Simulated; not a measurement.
Input

```yaml
crystal:
  lattice:
    - [3.1621154109, -1.8731130919, 0.0109104495]
    - [3.1621154109, 1.8731130919, 0.0109104495]
    - [-1.7364795454, 0.0, 8.7662676373]
  atoms:
    - { symbol: F, position: [0.0184027723, 0.5272217086, 0.082606007] }
    - { symbol: F, position: [0.4727782914, 0.9815972277, 0.417393993] }
    - { symbol: F, position: [0.9815972277, 0.4727782914, 0.917393993] }
    - { symbol: F, position: [0.5272217086, 0.0184027723, 0.582606007] }
hamiltonian:
  xc: blyp
  pseudopotentials:
    kind: paw
    paw:
      F: "pseudopotentials/F.paw"
basis:
  ecutwfc: 420
  fft_grid_basis: typed
kpoints:
  mp_grid: { grid: [9, 9, 4], shift: [0, 0, 0] }
magnetization:
  spin_polarized: false
scf:
  occupations: { method: fermi_dirac, width: 0.05 }
  lower_state_search: "off"
output:
  stress: true
```

and its output:

```
Engine: dft, aarch64-unknown-linux-gnu
Pseudopotentials: kind: paw
Pseudopotential: F, paw, valence charge 7, recommended cutoff 420 eV (normal) 
Functional definition: BLYP
  parameter beta = 0.0042
  parameter a = 0.04918
  parameter b = 0.132
  parameter c = 0.2533
  parameter d = 0.349
  exchange = b88_x(beta = beta)
  correlation = lyp_c(a = a, b = b, c = c, d = d)
Crystal: 4 atoms, lattice volume = 103.916 Å³
Basis set: ecut = 420 eV, 2027 PW (Γ), exchange–correlation on 50×50×120 points (8 copies of the dense FFT grid, shifted against one another)
Bands: 18, of which v1, the nominal top of the filled ones, is band 14 counted from 1 (13 counted from 0)
Symmetry: 4 space group operations
Space group: C2/c (ITA 15), of the structure as read, at distance tolerance 4.7e-5 Å
k-points: 95 of 324
Non-local potential: F, projectors of the file, l = 0: 2, l = 1: 2, l = 2: 1
PAW form: soft (Blöchl's): semilocal exchange-correlation on the pseudo side does not see the compensation charge
PAW frozen core: F, regenerated for the run's functional, and the local potential with it (the file was generated under x = pbe(κ = 0.804, μ = 0.2195149727645171), c = pbe(β = 0.06672455060314922))
PAW one-centre angular grid: F, 110 points (default); XC on 64 Gauss nodes
Initial density: superposition of atomic densities (neutral atoms: chi_scale 0, normalization atom), corrected by the library's trained network
Initial wavefunctions: pseudopotential atomic-orbital guess
Functional: x = b88, c = lyp
SCF iter   1: F=—  HF=-3232.018792 eV  |F-HF|=—  |Δ(HF+E_count)|=         —  Δρ=5.41e-3  dr2=8.53e-3  ethr=1.77e-3  ⟨swp⟩=4.4  Hψ=7827  notcnv=0
SCF iter   2: F=—  HF=-3232.016891 eV  |F-HF|=—  |Δ(HF+E_count)|=   1.90e-3  Δρ=2.27e-3  dr2=2.45e-3  ethr=3.05e-5  ⟨swp⟩=3.0  Hψ=4180  notcnv=0
SCF iter   3: F=—  HF=-3232.016331 eV  |F-HF|=—  |Δ(HF+E_count)|=   5.60e-4  Δρ=6.18e-4  dr2=1.58e-4  ethr=8.74e-6  ⟨swp⟩=3.0  Hψ=3211  notcnv=0
SCF iter   4: F=—  HF=-3232.016257 eV  |F-HF|=—  |Δ(HF+E_count)|=   7.39e-5  Δρ=1.00e-4  dr2=7.50e-6  ethr=5.63e-7  ⟨swp⟩=2.0  Hψ=3040  notcnv=0
SCF iter   5: F=—  HF=-3232.016672 eV  |F-HF|=—  |Δ(HF+E_count)|=   4.15e-4  Δρ=1.87e-5  dr2=1.82e-7  ethr=2.68e-8  ⟨swp⟩=2.8  Hψ=3022  notcnv=0
SCF iter   6: F=-3232.016672 eV  HF=-3232.016672 eV  |F-HF|=5.08e-9  |Δ(HF+E_count)|=   9.97e-8  Δρ=4.01e-6  dr2=1.90e-8  ethr=3.57e-10  ⟨swp⟩=3.7  Hψ=4833  notcnv=0
SCF 1 converged in 6 iterations: F = -3232.016672 eV  dr2 = 1.90e-8
SCF converged after 6 iterations
Free energy (F): -3232.016672 eV
Harris-Foulkes:  -3232.016672 eV  (|F-HF|=5.08e-9)
Internal energy: -3232.016672 eV  (E = F + TS)
E sigma→0 (E₀):  -3232.016672 eV
Fermi energy:    -4.519284 eV
--- Per-component energies (eV) ---
  E_band       = -385.664136
  E_kinetic    = 802.667516
  E_local      = -3404.623503  (includes V_loc(G=0)·N_el)
  E_nonlocal   = 296.264369
  E_hartree    = 1286.993650
  E_xc         = -308.785069
  E_vxc        = -394.587348  (∫ρ·V_xc dr)
  E_paw        = -808.828149  (= ΣΔE_a)
  E_vpaw       = -259.381853  (= ΣTr[D̂ρ^β])
  E_aug_tail   = 0.007732  (compensation charges beyond the density's cutoff)
  E_ewald      = -1095.724756
  E_core_change = 0.011538  (= ΣΔE_core)
  E_smearing   = -0.000000  (= −TS)
  E_closure    = -0.000000  (closes the sum)
  Σ components = -3232.016672   (vs F -3232.016672, Δ=0.00e0)
--- Stress (GPa, compression-positive) ---
        0.175174       0.000000       0.000094
        0.000000       0.166433      -0.000000
        0.000094      -0.000000      -2.669584
  P = ⅓ Tr σ = -0.7760 GPa (-7.760 kbar)
```

The BLYP equation of state behind this (4 atoms in its input) needed 2.6 s of wall time on 2 threads (processor not recorded). The program was a development build.
